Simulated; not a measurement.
A series in volume per atom on ScPt3

All results are calculated. Plane-wave density functional theory, PAW datasets, Gaussian smearing 0.05 eV: one cell in which all forces lie under 0.002 eV/angstrom; stress (xx yy zz yz xz xy) and pressure positive in compression; site moments are of spin alone; formation energy from the elements run alike, uncorrected.

Cell of the first row (space group Pm-3m, No. 221):
```
cell vectors (Å)
   3.9316     0.0000     0.0000
   0.0000     3.9316     0.0000
   0.0000     0.0000     3.9316
atoms (fractions of the cell vectors)
Sc  0.00000  0.00000  0.00000
Pt  0.00000  0.50000  0.50000
Pt  0.50000  0.50000  0.00000
Pt  0.50000  0.00000  0.50000
```

Settings of every row: paw set soft_2; functional PBE; spin treatment none; moment partition spheres; spin axis none; wave cutoff 420 eV; k mesh 8x8x8; SCF start atoms; lower state search light; symmetry use detected.

Atom first moment, atom hubbard u: 0 on all atoms.

Limits: formation energy without spin-orbit coupling on heavy elements.

| row | volume per atom (Å³) | pressure (GPa) | energy above relaxed cell (meV per atom) | formation energy (eV per atom) |
| --- | --- | --- | --- | --- |
| 1 | 15.193 | 12.77 | 33.16 | -1.0088 |
| 2 | 15.434 | 8.84 | 17 | -1.025 |
| 3 | 15.609 | 6.22 | 8.83 | -1.0332 |
| 4 | 15.756 | 4.15 | 4.09 | -1.0379 |
| 5 | 16.077 | -0.01 | 0 | -1.042 |
| 6 | 16.256 | -2.13 | 1.18 | -1.0408 |
| 7 | 16.399 | ? | ? | ? |
| 8 | 16.72 | -7.00 | 14.49 | -1.0275 |
| 9 | 17.202 | -11.25 | 42.09 | -0.9999 |
| 10 | 17.685 | -14.79 | 81.42 | -0.9606 |

Question: what pressure and energy above relaxed cell should row 7 give?

Worked fit of pressure. Take u = (V_r/V)^(2/3) − 1 with V_r = 16.077 Å³ an atom, which is twice the finite (Eulerian) strain; such expansions in the strain, on which the Birch-Murnaghan equation of state is built, carry the rest volume and the bulk modulus. The shown rows have u = 0.03842, 0.02758, 0.01989, 0.01354, 0, -0.00735, -0.02581, -0.04409, -0.06157. Least squares give pressure = −0.017 + 294.45 × u + 952 × u² + 1094 × u³ GPa; a parabola predicts inner rows, each left out in turn, worse (root mean square 0.031 against 0.009 GPa). The rows lie off it by 0.01, -0.01, 0.00, 0.00, 0.01, 0.00, 0.00, -0.01, 0.00. The pressure vanishes at u = 0.0001, or V = 16.08 Å³ an atom, and there the bulk modulus at fixed shape and fractions is B = −V dP/dV = (2/3)(1 + u) dP/du = 196 GPa. The withheld row has u = -0.01313, so the fit gives −0.017 + 294.45 × (-0.01313) + 952 × (-0.01313)² + 1094 × (-0.01313)³ = -3.72 GPa.

The calculation gave -3.71 GPa. The fit lies 0.01 GPa (0.036 % of the column's range) below it, one unit of the last digit.

Worked fit of energy above relaxed cell. Take u = (V_r/V)^(2/3) − 1 with V_r = 16.077 Å³ an atom, which is twice the finite (Eulerian) strain; such expansions in the strain, on which the Birch-Murnaghan equation of state is built, carry the rest volume and the bulk modulus. The shown rows have u = 0.03842, 0.02758, 0.01989, 0.01354, 0, -0.00735, -0.02581, -0.04409, -0.06157. Least squares give energy above relaxed cell = −0.003 + 0.92 × u + 22078 × u² + 9453 × u³ meV per atom; a parabola predicts inner rows, each left out in turn, worse (root mean square 0.27 against 0.028 meV per atom). The rows lie off it by 0.00, -0.01, 0.01, 0.01, 0.00, 0.00, -0.03, 0.03, -0.01. Its lowest point lies at u = -0.0000, or V = 16.08 Å³ an atom, and the curvature there gives the bulk modulus at fixed shape and fractions, B = (4/9)(1 + u)² E″(u)/V = 196 GPa. The withheld row has u = -0.01313, so the fit gives −0.003 + 0.92 × (-0.01313) + 22078 × (-0.01313)² + 9453 × (-0.01313)³ = 3.77 meV per atom.

The calculation gave 3.75 meV per atom. The fit lies 0.02 meV per atom (0.025 % of the column's range) above it; its largest miss of a shown row is 0.03 meV per atom.

The other values of row 7: formation energy -1.0383 eV per atom.

Timing: 10 timed runs behind this (PBE single point; inputs of 4 atoms) needed 2.1 to 3 s of wall time each (median 2.1 s), on 2 threads of Arm Neoverse V1. Launch command: `dft run input.yaml --threads 2 --pin off --max-ram 2662MiB --backend cpu --events-out ev --progress --plain --runs-dir out`. The hosts were shared with other jobs. The program was a development build.
